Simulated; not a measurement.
Method: DFT PBE, scalar-relativistic, plane waves, PAW. Settings: cutoff 420 eV, Γ-centred meshes spaced at most about 0.3 Å⁻¹, and about 0.25 Å⁻¹ or finer for metals (2π included), Gaussian smearing. No spin polarisation.

Temperature and zero-point effects are left out.

Question: Order these relaxed structures of InGa3Se2 by energy, lowest first, with the energy over the lowest of them.
A.

```cif
data_structure
_symmetry_space_group_name_H-M 'P6/mmm'
_symmetry_Int_Tables_number 191
_cell_length_a 4.9053
_cell_length_b 4.9053
_cell_length_c 10.2032
_cell_angle_alpha 90.000
_cell_angle_beta 90.000
_cell_angle_gamma 120.000
_cell_volume 212.61
loop_
_atom_site_label
_atom_site_type_symbol
_atom_site_symmetry_multiplicity
_atom_site_Wyckoff_symbol
_atom_site_fract_x
_atom_site_fract_y
_atom_site_fract_z
_atom_site_occupancy
In1 In 1 a 0.00000 0.00000 0.00000 1
Ga1 Ga 2 d 0.33333 0.66667 0.50000 1
Ga2 Ga 1 b 0.00000 0.00000 0.50000 1
Se1 Se 2 e 0.00000 0.00000 0.25954 1
```

B.

```cif
data_structure
_symmetry_space_group_name_H-M 'P4mm'
_symmetry_Int_Tables_number 99
_cell_length_a 4.9284
_cell_length_b 4.9284
_cell_length_c 7.3213
_cell_angle_alpha 90.000
_cell_angle_beta 90.000
_cell_angle_gamma 90.000
_cell_volume 177.83
loop_
_atom_site_label
_atom_site_type_symbol
_atom_site_symmetry_multiplicity
_atom_site_Wyckoff_symbol
_atom_site_fract_x
_atom_site_fract_y
_atom_site_fract_z
_atom_site_occupancy
In1 In 1 a 0.00000 0.00000 0.10514 1
Ga1 Ga 1 a 0.00000 0.00000 0.46847 1
Ga2 Ga 2 c 0.50000 0.00000 0.60148 1
Se1 Se 2 c 0.50000 0.00000 0.93599 1
```

C.

```cif
data_structure
_symmetry_space_group_name_H-M 'I4/mmm'
_symmetry_Int_Tables_number 139
_cell_length_a 5.6220
_cell_length_b 5.6220
_cell_length_c 10.6872
_cell_angle_alpha 90.000
_cell_angle_beta 90.000
_cell_angle_gamma 90.000
_cell_volume 337.79
loop_
_atom_site_label
_atom_site_type_symbol
_atom_site_symmetry_multiplicity
_atom_site_Wyckoff_symbol
_atom_site_fract_x
_atom_site_fract_y
_atom_site_fract_z
_atom_site_occupancy
In1 In 2 a 0.00000 0.00000 0.00000 1
Ga1 Ga 4 e 0.00000 0.00000 0.26368 1
Ga2 Ga 2 b 0.50000 0.50000 0.00000 1
Se1 Se 4 c 0.00000 0.50000 0.00000 1
```

Answer: B (0 meV/atom), C (68 meV/atom), A (168 meV/atom). Forms: B P4mm; C I4/mmm; A P6/mmm. Counting Se atoms around Ga and In (those within 1.25 times the shortest such distance or 1.15 times the sum of covalent radii; a plus sign parts nearer from farther groups; the shortest distance is added where it is long for a bond; a slash parts the counts of unlike sites): B has In 4, Ga 1/4+4 from 4.2 Å; C has In 4, Ga 4/8 from 3.8 Å; A has In 2, Ga 2/6 from 3.7 Å. All come from invented guesses. The lowest form computed isn't among them: it has space group P6/mmm (No. 191), 24.6 Å³/atom and lies 8 meV/atom below the best shown.

Cells relaxed within their symmetry can be saddle points. Some types were kept out of the candidates beforehand, so the set may lack a known form.
